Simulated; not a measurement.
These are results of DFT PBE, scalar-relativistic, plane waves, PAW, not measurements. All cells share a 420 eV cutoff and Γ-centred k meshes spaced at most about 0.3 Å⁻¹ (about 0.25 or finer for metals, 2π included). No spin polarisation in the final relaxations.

All energies are static (0 K, no zero-point motion).

Two relaxed structures of Ta2Ag:

A. Space group P4/mmm (No. 123), tetragonal, a = 3.888 Å, c = 4.185 Å. Ta is surrounded by 4 Ta at 2.75 Å and 4 Ag at 2.86 Å; Ag is surrounded by 8 Ta at 2.86 Å.

B. Space group P4/mmm (No. 123), tetragonal, a = 2.815 Å, c = 7.157 Å. Ta is surrounded by 5 Ta at 2.68–2.82 Å and 4 Ag at 3.00 Å; Ag is surrounded by 4 Ag at 2.82 Å and 8 Ta at 3.00 Å.

Task: Which is lower in energy, and by how much?

Result: B is lower, by 0.38 eV/atom. A has space group P4/mmm (No. 123), 21.1 Å³/atom and no gap on its mesh; B has space group P4/mmm (No. 123), 18.9 Å³/atom and no gap. Counting all near atoms (those within 1.25 times the shortest distance at each site), A has Ta 8, Ag 8 and B has Ta 9, Ag 12. The denser one is the lower, and pressure would at first widen the difference. Even the lower one lies +0.65 eV/atom against the reference forms of the elements (uncorrected), so neither is stable at this level. Both come from invented guesses. A third cell relaxed alike, in P6/mmm, lies 63 meV/atom below the lower of the two.

Spin–orbit coupling, which can matter for Ta, is left out. Cells relaxed within their symmetry can be saddle points.

Cost: 3 of the runs behind this (PBE cell relaxation; inputs of 3 atoms) took 61 to 99 s of wall time each, on one thread of Arm Neoverse V1. Launch command: `dft run input.yaml --threads 1 --pin off --max-ram 2560MiB --backend cpu --events-out ev --progress --plain --runs-dir out`. The hosts were shared with other jobs. The program was a development build.
